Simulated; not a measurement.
A strain series on MgSe (rocksalt): epitaxial in the xy plane

MgSe (rocksalt), relaxed with r2SCAN, then strained (epitaxial in the xy plane; changes of length per length, axes as in the cell below) with the atoms relaxed again within the symmetry that is left. It is cubic, Fm-3m (No. 225); a = 5.473 Å in the conventional setting, 20.49 Å³ an atom. Around Mg lie 6 Se at 2.74 Å; around Se lie 6 Mg at 2.74 Å. (Simulation; spin polarisation is off.)

```
CELL_PARAMETERS angstrom
0.00000 2.73627 2.73627
2.73627 0.00000 2.73627
2.73627 2.73627 0.00000
ATOMIC_POSITIONS crystal
Mg 0.00000 0.00000 0.00000
Se 0.50000 0.50000 0.50000
```

Gaps are the least over each mesh (PBE 8×8×8, r2SCAN 8×8×8, HSE06 6×6×6 when unstrained) and the special points, which keep their unstrained names; stress is the change from the unstrained cell, compression positive.

```tsv
strain (%)	free normal strain (%)	gap, PBE (eV)	gap, r2SCAN (eV)	gap, HSE06 (eV)	edges, HSE06	in-plane stress, r2SCAN (GPa)	energy rise, r2SCAN (meV/atom)
-5.57	+3.67	1.618	2.291	2.455	Γ → X	+11.24	69.8
-3.22	+2.02	1.664	2.336	2.504	Γ → X	+5.56	21.1
0.0	0.00	1.805	2.477	2.656	Γ → X	0.00	0.0
+0.5	-0.28	1.757	2.427	2.602	Γ → X	-0.68	0.5
+5.0	-2.70	1.431	2.084	2.240	Γ → X	-5.04	36.6
```

**Question.** Estimate the row for a strain of -1.0 %.

**Answer.**
```tsv
strain (%)	free normal strain (%)	gap, PBE (eV)	gap, r2SCAN (eV)	gap, HSE06 (eV)	edges, HSE06	in-plane stress, r2SCAN (GPa)	energy rise, r2SCAN (meV/atom)
-1.0	+0.56	1.757	2.429	2.604	Γ → X	+1.51	1.8
```

Between zero and the nearest strains the slope of the HSE06 gap against strain is +0.052 eV per percent for negative and -0.106 for positive strain; it falls either way, as happens when edge states split or other valleys take over.

The runs are scalar-relativistic, without spin-orbit coupling.

The meshes of the hybrids are coarse, so their gaps aren't converged to the digits shown.

Wall time of the runs with 2 atoms in the input: PBE single point (6 runs), 0.93 to 2.9 s each; r2SCAN single point (6 runs), 2 to 6.4 s each; HSE06 single point (6 runs), 22 s to 1.8 min each. They ran on 2 to 4 threads of Arm Neoverse N1 or Arm Neoverse V1 (where recorded). Launch command of the longest: `dft run input.yaml --threads 2 --pin off --max-ram 2211MiB --backend cpu --events-out ev --progress --plain --runs-dir out`. The times give a sense of scale, and aren't a controlled comparison. Some hosts were shared, and the program was a development build.
